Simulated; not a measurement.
**HfO2 (cubic fluorite sites, Fm-3m): zone-centre phonons and dielectric response**

Perturbation theory with PBEsol in a PAW code on the PBEsol cell, ground state and force constants on a 6×6×6 mesh. The calculation is spin-unpolarised, and the structure need not be a phase that has been made.

Space group Fm-3m (No. 225), cubic; conventional cell a = 5.044 Å, 10.69 Å³ an atom. Around Hf lie 8 O at 2.18 Å; around O lie 4 Hf at 2.18 Å.

Space group Fm-3m (No. 225). a = 5.044 Å, b = 5.044 Å, c = 5.044 Å, α = 90.00°, β = 90.00°, γ = 90.00°
```
atom  site  symmetry       x       y       z
  Hf    4a      m-3m  0.0000  0.0000  0.0000
   O    8c      -43m  0.2500  0.2500  0.7500
```

Optical modes without the longitudinal term:

| ω (cm⁻¹) | degeneracy | IR intensity, summed over the level ((D/Å)²/amu) |
| --- | --- | --- |
| 236 | 3 | 78.86 |
| 580 | 3 | 0.00 |

The zone-centre optical frequencies run from 236 to 580 cm⁻¹, none imaginary (the rest of the zone wasn't tested). With the long-range field the highest mode reaches 617 cm⁻¹. Of the real levels 1 is infrared active, the strongest at 236 cm⁻¹.

The clamped-ion dielectric constant comes out as 5.38 in all directions. With the ions relaxed, ε⁰ is 36.8 in all directions. Born charges, averaged over directions: Hf +5.56, O -2.78 e.

With one polar mode in a cubic crystal the Lyddane-Sachs-Teller relation applies: (ω_LO/ω_TO)² = (617.0/236.0)² = 6.835, and ε⁰/ε∞ = 36.762/5.378 = 6.835. The refractive index √ε∞ is 2.32.

For comparison, on the r2SCAN cell the mean ε∞ is 4.91 with r2SCAN (ground state on 8×8×8; least gap 4.30 eV).

No spin-orbit coupling is included; it can move band edges with weight on the heavy atoms by tenths of an eV.

Run times: 7 timed runs behind this took 1.3 to 20 s of wall time each (median 4.2 s), on 2 threads of AMD EPYC 7R13 (Zen 3). Of these: PBE band structure (3 atoms), 1.3 s; r2SCAN single point (3 atoms), 2.1 s; PBE relaxation (3 atoms), 3.9 s; PBEsol relaxation (3 atoms), 4.2 s; r2SCAN relaxation (3 atoms), 6.7 s; PBEsol phonon run, 20 s. Each time covers all that its run computed. The hosts were shared, so the times are rough. The program was a development build.
